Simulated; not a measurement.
## TiSb (zincblende structure)

Level of theory: DFT, PBE, scalar-relativistic, no spin polarisation; plane waves to 420 eV with PAW datasets, 10×10×10 k-mesh, Gaussian smearing of 0.05 eV. The datasets are the program's generated set soft_2.

```
CELL_PARAMETERS angstrom
0.00000 3.13005 3.13005
3.13005 0.00000 3.13005
3.13005 3.13005 0.00000
ATOMIC_POSITIONS crystal
Ti 0.00000 0.00000 0.00000
Sb 0.25000 0.25000 0.25000
```

The start was a prototype's sites filled with these elements. The Crystallography Open Database lists the compound in space group P63/mmc, so this is a trial structure.

The run above is the reference. The same cell was run again with other input settings; several of them aren't fit for production, so the rows show the settings' effect and aren't properties of the material.

| keys changed | outcome | ΔE (meV/atom) | P (GPa) | gap on the mesh (eV) | cell moment (μB) | largest force component (eV/Å) | SCF iterations | rough core-seconds | new warnings |
| --- | --- | --- | --- | --- | --- | --- | --- | --- | --- |
| none (reference) | converged | 0.0 | 0.0 | metal | – | 0.000 | – | – | – |
| hamiltonian.hubbard: {"sites": [{"species": "Ti", "l": "d", "u_eff": 2.0}], "double_counting": "fll"}; kpoints.mp_grid.grid: [10, 10, 10] → [8, 8, 8] | converged | – | 1.2 | metal | – | 0.000 | 9 | 4 | filled band counts differ across k points |
| hamiltonian.pseudopotentials: {"kind": "nc"} | converged | – | 0.1 | metal | – | 0.000 | 9 | 9 | cutoff below recommended |
| hamiltonian.dispersion: "d3bj" | converged | – | -2.3 | metal | – | 0.000 | 7 | 4 | – |
| scf.mixing.algorithm: "anderson"; scf.mixing.beta: 0.5 | converged | 0.0 | 0.0 | metal | – | 0.000 | 8 | 6 | – |
| scf.algorithm: "direct_min" | converged | 0.0 | 0.0 | metal | – | 0.000 | 5 | 11 | – |

These changes also left energy (to 0.1 meV/atom), pressure, gap, moment and forces as in the reference: scf.occupations.method: "gaussian" → "methfessel_paxton"; scf.occupations.width: 0.05 → 0.001.

ΔE is the energy with the smearing extrapolated to zero. It is left out where the change alters the Hamiltonian or the spin treatment. The varied runs start from atomic densities (corrected by the program's trained start where that serves), with the default search for lower states unless a row changes it.

What happens with these changes: hamiltonian.xc: "pbe" → "r2scan"?

outcome converged, P (GPa) -0.6, gap on the mesh (eV) metal, largest force component (eV/Å) 0.000, SCF iterations 8, rough core-seconds 9, new warnings cutoff below recommended.

What happens with these changes: hamiltonian.dispersion: "d4"; scf.mixing.algorithm: "msr1"; scf.mixing.beta: 0.7; scf.mixing.ndim: 8?

outcome converged, P (GPa) -2.2, gap on the mesh (eV) metal, largest force component (eV/Å) 0.000, SCF iterations 8, rough core-seconds 4.

Changing scf.algorithm only steers the path to self-consistency, so the energy stays within 0.5 meV/atom.

Other pseudopotential files need their own cutoff; where it is too low, pressure and moments show the cutoff and not the files.

The pair part of a dispersion correction pulls inward (a three-body part mostly pushes out), and in metals and ionic crystals with large ions it often overbinds.

Of the reference: These numbers lack spin–orbit coupling. The cell is a metal with an odd number of electrons, and spin polarisation wasn't tried.

Hardware used for the timed runs behind this: 2 threads of Arm Neoverse V2. The hosts were shared, and the program was a development build.
